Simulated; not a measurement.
Level of theory: DFT PBE, scalar-relativistic, plane waves, PAW. All cells share a 420 eV cutoff and Γ-centred k meshes spaced at most about 0.3 Å⁻¹ (about 0.25 or finer for metals, 2π included). No spin polarisation.

Temperature and zero-point effects are left out.

Compare these two cells of BC7, each relaxed at this level.

1.

```cif
data_structure
_symmetry_space_group_name_H-M 'P-6m2'
_symmetry_Int_Tables_number 187
_cell_length_a 5.0408
_cell_length_b 5.0408
_cell_length_c 3.8140
_cell_angle_alpha 90.000
_cell_angle_beta 90.000
_cell_angle_gamma 120.000
_cell_volume 83.93
loop_
_atom_site_label
_atom_site_type_symbol
_atom_site_symmetry_multiplicity
_atom_site_Wyckoff_symbol
_atom_site_fract_x
_atom_site_fract_y
_atom_site_fract_z
_atom_site_occupancy
B1 B 1 a 0.00000 0.00000 0.00000 1
C1 C 3 j 0.49790 0.99581 0.00000 1
C2 C 3 j 0.65685 0.82843 0.00000 1
C3 C 1 e 0.66667 0.33333 0.00000 1
```

2.

```cif
data_structure
_symmetry_space_group_name_H-M 'P6_3/mmc'
_symmetry_Int_Tables_number 194
_cell_length_a 5.0395
_cell_length_b 5.0395
_cell_length_c 8.5183
_cell_angle_alpha 90.000
_cell_angle_beta 90.000
_cell_angle_gamma 120.000
_cell_volume 187.35
loop_
_atom_site_label
_atom_site_type_symbol
_atom_site_symmetry_multiplicity
_atom_site_Wyckoff_symbol
_atom_site_fract_x
_atom_site_fract_y
_atom_site_fract_z
_atom_site_occupancy
B1 B 2 c 0.33333 0.66667 0.25000 1
C1 C 6 h 0.50474 0.49526 0.25000 1
C2 C 6 h 0.33717 0.16858 0.25000 1
C3 C 2 b 0.00000 0.00000 0.25000 1
```

Question: Which form is favoured at zero pressure, and by what margin per atom?

Answer: They are level within the accuracy (under 1 meV/atom apart). Cell 1 has space group P-6m2 (No. 187), 10.5 Å³/atom and no gap on its mesh; cell 2 has space group P6_3/mmc (No. 194), 11.7 Å³/atom and no gap. Cell 1 and cell 2 both hold C–C nets. Even the lower one lies +0.16 eV/atom against the reference forms of the elements (uncorrected), so neither is stable at this level. In cell 1, around B lie 3 C at 1.50 Å; C on a site of symmetry mm2 is surrounded by 3 C at 1.42–1.47 Å; C on a second site of symmetry mm2 is surrounded by 2 C at 1.42 Å and 1 B at 1.50 Å; 1 more site not described. In cell 2, B is surrounded by 3 C at 1.50 Å; C on a site of symmetry mm2 has 2 C at 1.43 Å and 1 B at 1.50 Å; C on a second site of symmetry mm2 has 3 C at 1.43–1.47 Å; 1 more site not described. Both come from invented guesses. The lowest form computed isn't among them: it has space group P6/mmm (No. 191), 11.9 Å³/atom and lies 31 meV/atom below the best shown.

For metals, differences of a few meV/atom aren't resolved. No dispersion correction is applied, so the spacing and binding between layers, chains or molecules are poorly described (P-6m2, P6_3/mmc), and this can change margins and order among such cells. In P-6m2 an odd number of electrons in the primitive cell allows no gap without spin; a larger cell or a magnetic state could open one. Cells relaxed within their symmetry can be saddle points. Some structure types and database cells were kept out of the candidates from the start, so a known form may be missing.
